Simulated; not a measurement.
Two states of CrN

```xyz
2
Lattice="0.0000 2.1500 2.1500 2.1500 0.0000 2.1500 2.1500 2.1500 0.0000" Properties=species:S:1:pos:R:3 pbc="T T T"
Cr    0.0000    0.0000    0.0000
N     2.1500    2.1500    2.1500
```

Single point with PBE. Cutoff 420 eV, PAW datasets, 9×9×9 Γ-centred k mesh, gaussian filling (width 0.0231 eV).

State A: no moments (no spin polarisation). State B: Cr1 up (collinear spin).

Q: Which state is lower, and how do they differ?

A: State B is lower by 295.9 meV an atom at zero smearing.

```tsv
state	free energy (meV/atom)	largest moment in a small sphere (μB)	net moment (μB/cell)	gap on mesh (eV)	pressure (GPa)	largest force (eV/Å)
A	295.8	0.00	0.00	metal	-40.1	0.00
B	0.0	2.40	2.72	metal	-19.9	0.00
```

Origin: a known structure type with other elements, at an estimated volume, so it need not be a known compound. Caveats: semilocal functionals often miss the gap of such magnets; atoms or cell far from equilibrium; odd electron count without spin polarisation, so a magnetic state may lie lower.

Of two timed runs behind this (inputs of 2 atoms), the shorter took 8.5 s of wall time and the longer 12 s, on one thread (processor not recorded). The program was a development build.
